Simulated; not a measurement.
# Trial structures of CaTlH3

CaTlH3 was placed in 6 structures, borrowed from other compounds or built from prototypes, and relaxed with PBEsol and then r2SCAN+rVV10 in a plane-wave code, symmetry kept. Energies are static, from a final single point; gaps are the least over its mesh and special points. Computed values alone, no measurements; non-magnetic cells, some hypothetical.

```json
{"start": "KZnF3 type (No. 221)", "ends in": "Pm-3m", "volume (Å³/atom)": "15.12", "energy, r2SCAN+rVV10 (meV/atom)": "470", "gap, r2SCAN+rVV10 (eV)": "metal", "shaken (PBEsol)": "falls 404 meV"}
{"start": "NaNbO3 type (No. 161)", "ends in": "R3m", "volume (Å³/atom)": "15.37", "energy, r2SCAN+rVV10 (meV/atom)": "0", "gap, r2SCAN+rVV10 (eV)": "1.12", "shaken (PBEsol)": "not tested"}
{"start": "KVCl3 type (No. 194)", "ends in": "P6_3/mmc", "volume (Å³/atom)": "14.20", "energy, r2SCAN+rVV10 (meV/atom)": "323", "gap, r2SCAN+rVV10 (eV)": "metal", "shaken (PBEsol)": "not tested"}
{"start": "KNbO3 type (No. 160)", "ends in": "R3m", "volume (Å³/atom)": "17.03", "energy, r2SCAN+rVV10 (meV/atom)": "306", "gap, r2SCAN+rVV10 (eV)": "metal", "shaken (PBEsol)": "falls 191 meV"}
{"start": "SrTiO3 type (No. 140)", "ends in": "I4/mcm", "volume (Å³/atom)": "15.07", "energy, r2SCAN+rVV10 (meV/atom)": "326", "gap, r2SCAN+rVV10 (eV)": "metal", "shaken (PBEsol)": "not tested"}
{"start": "NaNbO3 type (No. 148)", "ends in": "R-3m", "volume (Å³/atom)": "16.29", "energy, r2SCAN+rVV10 (meV/atom)": "46", "gap, r2SCAN+rVV10 (eV)": "0.61", "shaken (PBEsol)": "not tested"}
```
Energies count from the lowest cell; the last column tells what a randomly displaced small cell does when relaxed without symmetry, which tests only the distortions that fit it.

Of the symmetric cells the lowest is the one started from NaNbO3 type (No. 161), which ends in R3m (No. 160), 46 meV an atom below the next (NaNbO3 type (No. 148)). Other structures, not tried here, could lie lower.

The cells shaken are PBEsol's, whose volumes can differ from those tabled by ten per cent. The falls are PBEsol's, in meV an atom on the shaken cell's own mesh; a cell that falls isn't a minimum, and its place in the table may change once it distorts.

The cells in order of energy (the first three):
- NaNbO3 type (No. 161): R3m, 15.37 Å³ an atom. Ca is surrounded by 6 H at 2.23–2.28 Å; Tl is surrounded by 3 H at 2.13 Å; H is surrounded by 1 Tl at 2.13 Å and 2 Ca at 2.23–2.28 Å.
- NaNbO3 type (No. 148): R-3m, 16.29 Å³ an atom. Ca has 6 H at 2.24–2.29 Å; Tl has 3 H at 2.27 Å; H has 2 Ca at 2.24–2.29 Å and 1 Tl at 2.27 Å.
- KNbO3 type (No. 160): R3m, 17.03 Å³ an atom. Ca has 3 H at 2.25 Å; Tl has 3 H at 2.01 Å; H has 1 Tl at 2.01 Å and 1 Ca at 2.25 Å.

The lowest symmetric cell:
```yaml
crystal:
  lattice:
    - [3.16056, 1.82475, 4.44141]
    - [-3.16056, 1.82475, 4.44141]
    - [0.00000, -3.64950, 4.44141]
  atoms:
    - { symbol: Ca, position: [0.72195, 0.72195, 0.72195] }
    - { symbol: Ca, position: [0.22195, 0.22195, 0.22195] }
    - { symbol: Tl, position: [0.97584, 0.97584, 0.97584] }
    - { symbol: Tl, position: [0.47584, 0.47584, 0.47584] }
    - { symbol: H, position: [0.95662, 0.36004, 0.95705] }
    - { symbol: H, position: [0.95705, 0.95662, 0.36004] }
    - { symbol: H, position: [0.36004, 0.95705, 0.95662] }
    - { symbol: H, position: [0.86004, 0.45662, 0.45705] }
    - { symbol: H, position: [0.45662, 0.45705, 0.86004] }
    - { symbol: H, position: [0.45705, 0.86004, 0.45662] }
```

Spin-orbit coupling is left out; in compounds of Pb, Bi, Tl or Hg it can lower a gap by up to about 1 eV, split its edges or invert the bands.

Wall time of the runs with 5 to 10 atoms in the input: r2SCAN+rVV10 single point (6 runs), 6 to 22 s each; PBEsol relaxation (8 runs), 4.3 s to 2.9 min each; r2SCAN+rVV10 relaxation (6 runs), 12 to 70 s each. They ran on 2 to 4 threads of various Arm Neoverse processors. Launch command of the longest: `dft run input.yaml --threads 2 --pin off --max-ram 2211MiB --backend cpu --events-out ev --progress --plain --runs-dir out`. The times give a sense of scale, and aren't a controlled comparison. The hosts were shared, and the program was a development build.
